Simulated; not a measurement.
The calculation used DFT PBE, scalar-relativistic, plane waves, PAW. Cutoff 420 eV, Γ-centred meshes of about 0.25 Å⁻¹ or finer for metals and 0.3 Å⁻¹ for insulators (2π included), Gaussian smearing. Collinear spin where magnetic atoms keep a moment.

These are static total energies at zero pressure.

Two forms of LaMn3N4 were relaxed alike.

A. (no moments)

```cif
data_structure
_symmetry_space_group_name_H-M 'P-43m'
_symmetry_Int_Tables_number 215
_cell_length_a 4.5582
_cell_length_b 4.5582
_cell_length_c 4.5582
_cell_angle_alpha 90.000
_cell_angle_beta 90.000
_cell_angle_gamma 90.000
_cell_volume 94.71
loop_
_atom_site_label
_atom_site_type_symbol
_atom_site_symmetry_multiplicity
_atom_site_Wyckoff_symbol
_atom_site_fract_x
_atom_site_fract_y
_atom_site_fract_z
_atom_site_occupancy
La1 La 1 a 0.00000 0.00000 0.00000 1
Mn1 Mn 3 c 0.00000 0.50000 0.50000 1
N1 N 4 e 0.29813 0.29813 0.29813 1
```

B. (ferromagnetic moments up to 3.6 μB)

```cif
data_structure
_symmetry_space_group_name_H-M 'Pm-3m'
_symmetry_Int_Tables_number 221
_cell_length_a 4.6089
_cell_length_b 4.6089
_cell_length_c 4.6089
_cell_angle_alpha 90.000
_cell_angle_beta 90.000
_cell_angle_gamma 90.000
_cell_volume 97.90
loop_
_atom_site_label
_atom_site_type_symbol
_atom_site_symmetry_multiplicity
_atom_site_Wyckoff_symbol
_atom_site_fract_x
_atom_site_fract_y
_atom_site_fract_z
_atom_site_occupancy
La1 La 1 b 0.50000 0.50000 0.50000 1
Mn1 Mn 3 d 0.00000 0.00000 0.50000 1
N1 N 1 a 0.00000 0.00000 0.00000 1
N2 N 3 c 0.50000 0.50000 0.00000 1
```

Problem. Which would you expect to be lower, and how large is the difference?

Solution. A is lower, by 0.38 eV/atom. A has La and Mn ordered on zinc blende sites, space group P-43m (No. 215), 11.8 Å³/atom and no gap on its mesh; B has La and Mn ordered on rock salt sites, space group Pm-3m (No. 221), 12.2 Å³/atom and no gap. Counting N atoms around La and Mn (those within 1.25 times the shortest such distance or 1.15 times the sum of covalent radii), A has La 4, Mn 4 and B has La 6, Mn 6. Their magnetic states differ too. The denser one is the lower, and pressure would at first widen the difference. In A, La has 4 N at 2.35 Å and 12 Mn at 3.22 Å; Mn is surrounded by 4 N at 1.88 Å, 4 La at 3.22 Å and 8 Mn at 3.22 Å; around N lie 3 Mn at 1.88 Å and 1 La at 2.35 Å. In B, around La lie 6 N at 2.30 Å and 12 Mn at 3.26 Å; Mn is surrounded by 6 N at 2.30 Å, 4 La at 3.26 Å and 8 Mn at 3.26 Å; around N on a site of symmetry m-3m lie 6 Mn at 2.30 Å; 1 more site not described. Both come from trial cells of a structure search. The search's lowest cell is the arrangement of A with opposed moments up to 2.5 μB, 18 meV/atom below it.

The zero gap of P-43m may come from the functional, which often closes small gaps, or the cell may be a true semimetal. The magnetic state reached may not be the lowest. Trial moments fell under 0.15 μB along the way in P-43m; another start might hold them. Cells relaxed within their symmetry can be saddle points. Some structure types and database cells were kept out of the candidates from the start, so a known form may be missing.

Time and hardware: 4 of the runs behind this (PBE cell relaxation; inputs of 8 atoms) needed 9.2 s to 7.3 min of wall time each, on one thread of AMD EPYC 9R45 (Zen 5). Launch command: `dft run input.yaml --threads 1 --pin off --max-ram 2560MiB --backend cpu --events-out ev --progress --plain --runs-dir out`. The hosts were shared, and the program was a development build.
